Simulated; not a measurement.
**Energy ranking of AlIn7 structures**

All numbers below come from DFT PBE, scalar-relativistic, plane waves, PAW. All cells share a 420 eV cutoff and Γ-centred k meshes spaced at most about 0.3 Å⁻¹ (about 0.25 or finer for metals, 2π included). No spin polarisation.

The zero of energy is the elements' standard structures at the same level; no fitted shifts are applied.

These are static total energies at zero pressure. Larger cells and other orderings weren't all tried, so the list isn't exhaustive. For metals, differences of a few meV/atom aren't resolved.

Invented guesses were relaxed alike, and ends that match in structure were merged. ΔE counts from the first row. Coordination counts all near atoms (those within 1.25 times the shortest distance at each site; a plus sign parts nearer from farther groups; a slash parts the counts of unlike sites). The ends were matched against large subsets of the Crystallography Open Database and the Materials Project, so a missing match doesn't prove that a structure is unreported.

```tsv
#	reached from	type and space group	atoms	Å³/atom	coordination	ΔE (meV/atom)	gap on mesh (eV)	in databases
1	a cell proposed by chemical analogy	P4/nmm (No. 129)	16	26.1	Al 4+8, In 12/13	0	0.00	no match
2	a cell proposed by chemical analogy	P4/mmm (No. 123)	8	26.3	Al 12, In 12	19	0.00	no match
3	a cell proposed by chemical analogy	P-6m2 (No. 187)	8	26.4	Al 12, In 12	27	0.00	no match
4	random cell	Fm-3m (No. 225)	8	26.3	Al 12, In 12	38	0.00	no match
5	LiMg7 type (P-6m2)	P-6m2 (No. 187)	8	26.4	Al 12, In 12	42	0.00	no match
6	a cell proposed by chemical analogy	Im-3m (No. 229)	8	26.6	Al 8+6, In 8+6	54	0.00	no match
```

The lowest: Space group P4/nmm (No. 129), tetragonal, a = 3.224 Å, c = 40.234 Å. Al has 4 Al at 2.81 Å, 4 In at 3.13 Å, 4 Al at 3.22 Å and 1 In at 3.79 Å; around In on its first site lie 4 In at 3.22 Å and 8 In at 3.47–3.48 Å; In on its second site has 4 In at 3.22 Å and 8 In at 3.47–3.50 Å; In on its third site is surrounded by 4 In at 3.22 Å and 8 In at 3.48–3.49 Å; In on its fourth site is surrounded by 4 In at 3.22 Å and 8 In at 3.49 Å; 3 more sites not described. Its energy over the elements is +0.03 eV/atom. A positive value: parting into the elements would lower its energy. An observed structure of this formula, if there is one, may be missing.

```xyz
16
Lattice="3.2238 0.0000 0.0000 0.0000 3.2238 0.0000 0.0000 0.0000 40.2336" Properties=species:S:1:pos:R:3 pbc="T T T"
Al    0.0000    1.6119   39.4157
Al    1.6119    0.0000    0.8179
In    0.0000    1.6119   29.3366
In    1.6119    0.0000   31.9591
In    0.0000    1.6119   24.0759
In    1.6119    0.0000   21.4356
In    1.6119    0.0000   10.8971
In    0.0000    1.6119   13.5240
In    1.6119    0.0000   16.1577
In    0.0000    1.6119   18.7980
In    1.6119    0.0000    5.6199
In    0.0000    1.6119    2.9698
In    0.0000    1.6119    8.2745
In    1.6119    0.0000   26.7096
In    0.0000    1.6119   34.6138
In    1.6119    0.0000   37.2638
```

The second: Space group P4/mmm (No. 123), tetragonal, a = 3.235 Å, c = 20.095 Å. Around Al lie 8 In at 3.15 Å and 4 Al at 3.23 Å; In on a site of symmetry 4mm is surrounded by 4 In at 3.23 Å and 8 In at 3.47–3.49 Å; In on a site of symmetry 4/mmm is surrounded by 4 In at 3.23 Å and 8 In at 3.47 Å; In on a second site of symmetry 4mm has 4 Al at 3.15 Å, 4 In at 3.23 Å and 4 In at 3.50 Å; 1 more site not described. Counting all near atoms, the first has Al 4+8, In 12/13 and the second has Al 12, In 12. Cells relaxed within their symmetry can be saddle points. Some candidate types were left out of the draw beforehand, so a known form may be missing.
